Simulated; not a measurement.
The calculation used DFT PBE, scalar-relativistic, plane waves, PAW. Settings: cutoff 420 eV, Γ-centred meshes spaced at most about 0.3 Å⁻¹, and about 0.25 Å⁻¹ or finer for metals (2π included), Gaussian smearing. Spin is collinear in cells that carry moments; the others ran without spin or lost their moments.

Each guess is relaxed in cell and atoms at zero pressure, on a coarse mesh first where it starts far from rest and then on a converged one. The steps can't lower the symmetry of the start, but it can rise. Energies are static (0 K, no zero-point motion).

Two unrelaxed guesses for NbInS4:

A.

```cif
data_structure
_symmetry_space_group_name_H-M 'P6/mmm'
_symmetry_Int_Tables_number 191
_cell_length_a 3.9443
_cell_length_b 3.9443
_cell_length_c 8.3335
_cell_angle_alpha 90.000
_cell_angle_beta 90.000
_cell_angle_gamma 120.000
_cell_volume 112.28
loop_
_atom_site_label
_atom_site_type_symbol
_atom_site_symmetry_multiplicity
_atom_site_Wyckoff_symbol
_atom_site_fract_x
_atom_site_fract_y
_atom_site_fract_z
_atom_site_occupancy
Nb1 Nb 1 b 0.00000 0.00000 0.50000 1
In1 In 1 a 0.00000 0.00000 0.00000 1
S1 S 4 h 0.33333 0.66667 0.74380 1
```

B.

```cif
data_structure
_symmetry_space_group_name_H-M 'F-43m'
_symmetry_Int_Tables_number 216
_cell_length_a 8.0187
_cell_length_b 8.0187
_cell_length_c 8.0187
_cell_angle_alpha 90.000
_cell_angle_beta 90.000
_cell_angle_gamma 90.000
_cell_volume 515.59
loop_
_atom_site_label
_atom_site_type_symbol
_atom_site_symmetry_multiplicity
_atom_site_Wyckoff_symbol
_atom_site_fract_x
_atom_site_fract_y
_atom_site_fract_z
_atom_site_occupancy
Nb1 Nb 4 a 0.00000 0.00000 0.00000 1
In1 In 4 c 0.25000 0.25000 0.25000 1
S1 S 16 e 0.87423 0.37423 0.12577 1
```

Question: Do they relax into the same structure? If not, which is lower?

Answer: No. A ends lower, by 0.61 eV/atom. A: P6/mmm at 18.7 Å³/atom → P6/mmm at 18.3 Å³/atom; B: F-43m at 21.5 Å³/atom → F-43m at 18.4 Å³/atom. Counting S atoms around In and Nb (those within 1.25 times the shortest such distance or 1.15 times the sum of covalent radii, 1.27 where that leaves under three; the shortest distance is added where it exceeds 1.18 times the sum of covalent radii), the end of A and the end of B both have Nb 12, In 12 from 3.2 Å. The end of A holds S–S pairs (shortest 2.40 Å); in the end of B the shortest S–S distance is 2.66 Å, near bonding range too. End of A. Conventional cell: a = 4.507 Å, c = 6.228 Å. Around Nb lie 12 S at 2.87 Å and 2 In at 3.11 Å; In is surrounded by 2 Nb at 3.11 Å and 12 S at 3.23 Å; S has 1 S at 2.40 Å, 3 S at 2.60 Å, 3 Nb at 2.87 Å and 3 In at 3.23 Å. End of B. Conventional cell: a = 7.611 Å. Around In lie 12 S at 3.16 Å and 4 Nb at 3.30 Å; Nb is surrounded by 12 S at 3.15 Å and 4 In at 3.30 Å; around S lie 6 S at 2.66–2.73 Å, 3 Nb at 3.15 Å and 3 In at 3.16 Å.

Ends held by symmetry can be saddle points. Neither end is the lowest form computed: that has Nb and In ordered on cadmium iodide sites, space group P-3m1 (No. 164) and lies 0.76 eV/atom below the better end. Even the lowest of the cells shown lies +0.21 eV/atom against the elements. Another magnetic order may lie lower. Some types were kept out of the candidates beforehand, so the set may lack a known form.
